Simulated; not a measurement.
The calculation used an electronic-structure code, DFT PBE, scalar-relativistic, plane waves, PAW. All cells share a 420 eV cutoff and Γ-centred k meshes spaced about 0.3 Å⁻¹ or finer (0.25 for metals, 2π included). No spin polarisation.

All energies are static (0 K, no zero-point motion).

Compare these two cells of Ga₂As₅, each relaxed at this level.

A.

```cif
data_structure
_symmetry_space_group_name_H-M 'P-3m1'
_symmetry_Int_Tables_number 164
_cell_length_a 3.9627
_cell_length_b 3.9627
_cell_length_c 25.8279
_cell_angle_alpha 90.000
_cell_angle_beta 90.000
_cell_angle_gamma 120.000
_cell_volume 351.24
loop_
_atom_site_label
_atom_site_type_symbol
_atom_site_symmetry_multiplicity
_atom_site_Wyckoff_symbol
_atom_site_fract_x
_atom_site_fract_y
_atom_site_fract_z
_atom_site_occupancy
Ga1 Ga 2 d 0.33333 0.66667 0.12443 1
Ga2 Ga 2 d 0.33333 0.66667 0.29316 1
As1 As 2 c 0.00000 0.00000 0.15432 1
As2 As 2 d 0.33333 0.66667 0.02274 1
As3 As 2 d 0.66667 0.33333 0.26259 1
As4 As 2 d 0.33333 0.66667 0.39582 1
As5 As 2 d 0.66667 0.33333 0.44392 1
```

B.

```cif
data_structure
_symmetry_space_group_name_H-M 'R-3m:H'
_symmetry_Int_Tables_number 166
_cell_length_a 3.8465
_cell_length_b 3.8465
_cell_length_c 34.9599
_cell_angle_alpha 90.000
_cell_angle_beta 90.000
_cell_angle_gamma 120.000
_cell_volume 447.94
loop_
_atom_site_label
_atom_site_type_symbol
_atom_site_symmetry_multiplicity
_atom_site_Wyckoff_symbol
_atom_site_fract_x
_atom_site_fract_y
_atom_site_fract_z
_atom_site_occupancy
Ga1 Ga 6 c 0.00000 0.00000 0.70727 1
As1 As 6 c 0.66667 0.33333 0.76483 1
As2 As 3 a 0.00000 0.00000 0.00000 1
As3 As 6 c 0.33333 0.66667 0.80254 1
```

Question: Which is lower in energy, and by how much?

Answer: B is lower, by 22 meV/atom. A has space group P-3m1 (No. 164), 25.1 Å³/atom and no gap on its mesh; B has space group R-3m (No. 166), 21.3 Å³/atom and no gap. Counting As atoms around Ga (those within 1.25 times the shortest such distance or 1.15 times the sum of covalent radii, 1.27 where that leaves under three; a plus sign parts nearer from farther groups; a slash parts the counts of unlike sites), A has Ga 3+1/4 and B has Ga 3+3. A and B both hold As–As nets. Both come from trial cells of a structure search, whose lowest cell (P3m1, 24.0 Å³/atom) lies 85 meV/atom below the lower of the two.

The k mesh leaves some 4 meV/atom of noise in the energy of each metallic cell. Weakly bound directions are ill-defined at this level, which has no dispersion term (P-3m1, R-3m), and this can change margins and order among such cells. In R-3m an odd number of electrons in the primitive cell allows no gap without spin; a larger cell or a magnetic state could open one. Cells relaxed within their symmetry can be saddle points. Some structure types and database cells were kept out of the candidates from the start, so a known form may be missing.

Run times: 3 of the runs behind this (PBE cell relaxation; inputs of 7 to 14 atoms) took 6.9 to 20 min of wall time each, on one thread of AMD EPYC 7R43 (Zen 3). Launch command: `dft run input.yaml --threads 1 --pin off --max-ram 2560MiB --backend cpu --events-out ev --progress --plain --runs-dir out`. The hosts were shared with other jobs. The program was a development build.
